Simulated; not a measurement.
# Ga₂SnSe₃ polymorphs, one row open

Level of theory: DFT PBE, scalar-relativistic, plane waves, PAW. All cells share a 420 eV cutoff and Γ-centred k meshes spaced at most about 0.3 Å⁻¹ (about 0.25 or finer for metals, 2π included). No spin polarisation.

All energies are static (0 K, no zero-point motion). Rows are sorted by volume; energies count from the lowest form computed. Coordination counts Se atoms around Ga and Sn (those within 1.25 times the shortest such distance or 1.15 times the sum of covalent radii, 1.27 where that leaves under three; the shortest distance is added where it exceeds 1.18 times the sum of covalent radii; a slash parts the counts of unlike sites).

```tsv
row	form	source	atoms	coordination	V (Å³/atom)	gap on mesh (eV)	ΔE (meV/atom)
1	P4/mmm	invented	6	Ga 8 from 3.0 Å, Sn 8 from 3.1 Å	22.3	0	263
2	P4mm	invented	6	Ga 5/6, Sn 5	23.4	0	0
3	P-4m2	invented	6	Ga 5, Sn 4	25.8	0	?
4	P4/mmm	invented	6	Ga 4, Sn 4	28.5	0	289
5	P-6m2	invented	6	Ga 3 from 3.0 Å/6 from 3.2 Å, Sn 3	32.4	0	547
```

The cell of row 3:

```cif
data_structure
_symmetry_space_group_name_H-M 'P-4m2'
_symmetry_Int_Tables_number 115
_cell_length_a 3.9663
_cell_length_b 3.9663
_cell_length_c 9.8348
_cell_angle_alpha 90.000
_cell_angle_beta 90.000
_cell_angle_gamma 90.000
_cell_volume 154.72
loop_
_atom_site_label
_atom_site_type_symbol
_atom_site_symmetry_multiplicity
_atom_site_Wyckoff_symbol
_atom_site_fract_x
_atom_site_fract_y
_atom_site_fract_z
_atom_site_occupancy
Ga1 Ga 2 g 0.00000 0.50000 0.61634 1
Sn1 Sn 1 a 0.00000 0.00000 0.00000 1
Se1 Se 2 g 0.00000 0.50000 0.34859 1
Se2 Se 1 b 0.50000 0.50000 0.00000 1
```

Question: Estimate the missing energy, and say where the row ranks.

Answer: 119 meV/atom, which puts it above row 2 and below row 1. Counting Se atoms around Ga and Sn, row 3 has Ga 5, Sn 4 and the lowest form (row 2) has Ga 5/6, Sn 5.

An observed structure of this formula, if there is one, may be missing.

Weakly bound directions are ill-defined at this level, which has no dispersion term (P-4m2, P-6m2), and this can change margins and order among such cells. Cells relaxed within their symmetry can be saddle points. Some candidate types were left out of the draw beforehand, so a known form may be missing.
